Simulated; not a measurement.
**Relaxing CoH**

Theory: DFT PBE, scalar-relativistic, plane waves, PAW. Cutoff 420 eV, Γ-centred k mesh, Gaussian smearing, collinear spin, first started from parallel moments.

CoH was placed on the tungsten carbide structure type (P-6m2, No. 187), with Co in place of W, H in place of C, at a guessed volume.

```xyz
2
Lattice="2.4159 0.0000 0.0000 -1.2079 2.0922 0.0000 0.0000 0.0000 2.3563" Properties=species:S:1:pos:R:3 pbc="T T T"
Co    0.0000    0.0000    0.0000
H     1.2079    0.6974    1.1782
```

Cell and atoms relax at zero pressure; the relaxation can't lower the symmetry of the start. After a coarse first stage the cell is made exact in the group found at 0.06 Å.

The zero of energy is the elements' standard structures at the same level (H₂ as a molecule); no fitted shifts are applied.

(1) Describe the relaxed structure.

(2) What are its volume, energy, gap and moment?

Results:

(1) It keeps P-6m2 (No. 187). The result has the tungsten carbide structure. Conventional cell: a = 2.505 Å, c = 2.484 Å. Co has 6 H at 1.91 Å; H is coordinated by 6 Co at 1.91 Å.

```cif
data_structure
_symmetry_space_group_name_H-M 'P-6m2'
_symmetry_Int_Tables_number 187
_cell_length_a 2.5046
_cell_length_b 2.5046
_cell_length_c 2.4844
_cell_angle_alpha 90.000
_cell_angle_beta 90.000
_cell_angle_gamma 120.000
_cell_volume 13.50
loop_
_atom_site_label
_atom_site_type_symbol
_atom_site_symmetry_multiplicity
_atom_site_Wyckoff_symbol
_atom_site_fract_x
_atom_site_fract_y
_atom_site_fract_z
_atom_site_occupancy
Co1 Co 1 a 0.00000 0.00000 0.00000 1
H1 H 1 f 0.66667 0.33333 0.50000 1
```

(2) The volume per atom is 6.75 Å³, the density is 7.37 g/cm³ and the energy over the elements is 0.28 eV/atom. The gap on the 24×24×22 mesh is 0 eV (a metal). The net moment per atom is 0.60 μB and the largest site moment is 1.15 μB.

The final run used a 24×24×22 mesh on its 2-atom cell and 0.10 eV smearing. For metals, differences of a few meV/atom aren't resolved. Symmetry constrained the relaxation, so the result can be a saddle point. The steps took about 100 core-seconds in all.

Cost: 3 runs of about 1.7 core-minutes in all, on Intel Xeon 6975P-C (Granite Rapids) (shared hosts).